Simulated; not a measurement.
Input and command of a plane-wave DFT calculation:

```yaml
crystal:
  lattice:
    - [4.3040902069, 0.0, 0.0]
    - [-2.1520451034, 3.7274514593, 0.0]
    - [0.0, 0.0, 3.7077728426]
  atoms:
    - { symbol: "Y", position: [0.0, 0.0, 0.0] }
    - { symbol: Rh, position: [0.3333333333, 0.6666666667, 0.5] }
    - { symbol: Rh, position: [0.6666666667, 0.3333333333, 0.5] }
basis:
  ecutwfc: 420
kpoints:
  mp_grid: { grid: [12, 12, 12] }
hamiltonian:
  xc: pbe
scf:
  occupations: { method: gaussian, width: 0.1 }
output:
  forces: true
  stress: true
  eigenvalues: true
relax:
  adjacent_minimum: "off"
  f_tol: 0.01
  max_steps: 80
  cell: { stress_tol: 0.05 }
```

```bash
dft run input.yaml --threads 1 --pin off --max-ram 2560MiB --backend cpu --events-out ev --progress --plain --runs-dir out
```

Processor: Intel(R) Xeon(R) Platinum 8488C (Sapphire Rapids), 1 thread, on a host shared with other jobs.

Q: Estimate time, memory and problem size.

A: About 90 s on 1 thread of Intel(R) Xeon(R) Platinum 8488C (Sapphire Rapids) (shared host), peak memory 0.53 GiB. It solves 27 bands at 133 k points (the mesh reduced by the symmetry that the task leaves, which can be less than the crystal's) with about 1121 plane waves (on the last cell), in 74 SCF iterations over 11 ionic steps.
